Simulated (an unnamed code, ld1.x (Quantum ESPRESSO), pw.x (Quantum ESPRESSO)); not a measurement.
# Equation-of-state test of one RRKJ potential (boron)

boron, norm-conserving RRKJ (Kleinman–Bylander form), made with ld1.x (Quantum ESPRESSO) 7.5 (LDA (PW92), scalar-relativistic). Core [He], reference 2s2 2p1. Waves: 2s (bound): rc 1.40 bohr; 2p (bound): rc 3.15 bohr; 3d channel at 0.05 Ry: rc 2.95 bohr. Local part: all-electron potential smoothed inside 1.85 bohr (lloc = -2). Core correction: none. rho0 = 0.001.

Crystal test: diamond B in pw.x 7.5, no spin, 11³ k-points, Fermi–Dirac smearing 0.01 Ry, cutoffs 60/240 Ry. The reference is all-electron LAPW (unnamed code) with the same functional, mesh and smearing; V0 and B0 come from Birch–Murnaghan fits to the pressures at five volumes. Errors are pseudo minus all-electron; Δ is the rms difference of the E(V) curves that follow from these fits, minima aligned, over ±6 % about the mean V0. Mesh and smearing are coarse, so the numbers serve the comparison and aren't converged zero-temperature values; the lattice is a test structure that the element need not adopt.

| V (Å³/atom) | P all-electron (GPa) | P pseudo (GPa) |
| --- | --- | --- |
| 7.621 | 10.51 | -43.34 |
| 7.821 | 4.90 | -45.25 |
| 8.022 | -0.11 | -46.77 |
| 8.223 | -4.58 | -47.97 |
| 8.423 | -8.58 | -48.90 |

All-electron: a0 = 4.003 Å (V0 = 8.02 Å³/atom), B0 = 189.6 GPa.

Pseudopotential: mean pressure error (GPa): -46.87. The pressure does not cross zero within the volumes sampled, so no fit is given. The largest radius (3.15 bohr) exceeds half the bond length (1.64 bohr), so the spheres overlap, which is one possible source of error among others. This is a poor potential for the solid. Atomic configuration tests: 1 of 9 tests not solved or not reliable.

Question: At the middle volume, how do free energy and pressure move when the wave cutoff is lowered (ecutrho kept at four times it)?

Answer:

```json
{"cutoff (Ry)": "27", "shift of F (meV/atom)": "+214.2", "shift of P (GPa)": "-9.67"}
{"cutoff (Ry)": "36", "shift of F (meV/atom)": "+66.2", "shift of P (GPa)": "-3.98"}
{"cutoff (Ry)": "48", "shift of F (meV/atom)": "+10.5", "shift of P (GPa)": "-0.93"}
```

The run at the middle volume (56 k-points, 6 iterations) took about 5.2 s on one core of a shared host (Neoverse-V1, 32 threads, 247 GiB, load 23).
